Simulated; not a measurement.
Fe, A15: geometry optimisation

These are results of an electronic-structure code, DFT, RPBE, plane waves (420 eV) with PAW, scalar-relativistic, not measurements. The PAW files were generated under PBE, with cores re-solved for the functional.

k-point mesh 6×6×6, Fermi-Dirac smearing 0.05 eV, starting moments 2.50 ×8 μB. Cell and atoms relax.

Starting structure:

```yaml
crystal:
  lattice:
    - [4.5502851155, 0.0, 0.0]
    - [0.0, 4.5502851155, 0.0]
    - [0.0, 0.0, 4.5502851155]
  atoms:
    - { symbol: Fe, position: [0.0, 0.0, 0.0], spin: 2.5 }
    - { symbol: Fe, position: [0.5, 0.5, 0.5], spin: 2.5 }
    - { symbol: Fe, position: [0.25, 0.0, 0.5], spin: 2.5 }
    - { symbol: Fe, position: [0.75, 0.0, 0.5], spin: 2.5 }
    - { symbol: Fe, position: [0.5, 0.25, 0.0], spin: 2.5 }
    - { symbol: Fe, position: [0.5, 0.75, 0.0], spin: 2.5 }
    - { symbol: Fe, position: [0.0, 0.5, 0.25], spin: 2.5 }
    - { symbol: Fe, position: [0.0, 0.5, 0.75], spin: 2.5 }
hamiltonian:
  xc: rpbe
  pseudopotentials:
    kind: paw
    paw:
      Fe: "pseudopotentials/Fe.paw"
basis:
  ecutwfc: 420
  fft_grid_basis: typed
kpoints:
  mp_grid: { grid: [6, 6, 6], shift: [0, 0, 0] }
magnetization:
  spin_polarized: true
scf:
  occupations: { method: fermi_dirac, width: 0.05 }
relax:
  max_steps: 60
  f_tol: 0.01
  cell: {}
```

Task: The pressure at the start is 3.3 GPa. By how much does the volume change?

Result: From 11.78 to 12.26 Å³ per atom, 4.1 %. The final cell has a = 4.612 Å.

Task: How much energy does the relaxation gain?

Result: 5.8 meV per atom.

Path of the relaxation (the plane waves are chosen anew near the end, which can shift the energy a little):

```
step  E − E(final) (meV/atom)  V (Å³/atom)  P (GPa)  max force (eV/Å)
   0                     5.76       11.777     3.32             0.000
   1                     3.36       11.914     2.61             0.000
   2                     1.70       12.455    -2.03             0.000
   3                     0.36       12.213     0.45             0.000
   4                     0.33       12.262    -0.04             0.000
   5                     0.00       12.262    -0.04             0.000
```

Task: Which magnetic state does it end in?

Result: ferromagnetic, net 2.49 μB per atom; moments 2.57 ×2, 2.52 ×6 μB.

The RPBE relaxation behind this (8 atoms in its input) needed 40 s on 4 threads of Arm Neoverse V2, with a peak memory of 0.65 GiB. Launch command: `dft run input.yaml --threads 4 --pin off --max-ram 8192MiB --backend cpu --events-out ev --progress --plain --runs-dir out`. The host was shared, so the time is rough. The program was a development build.
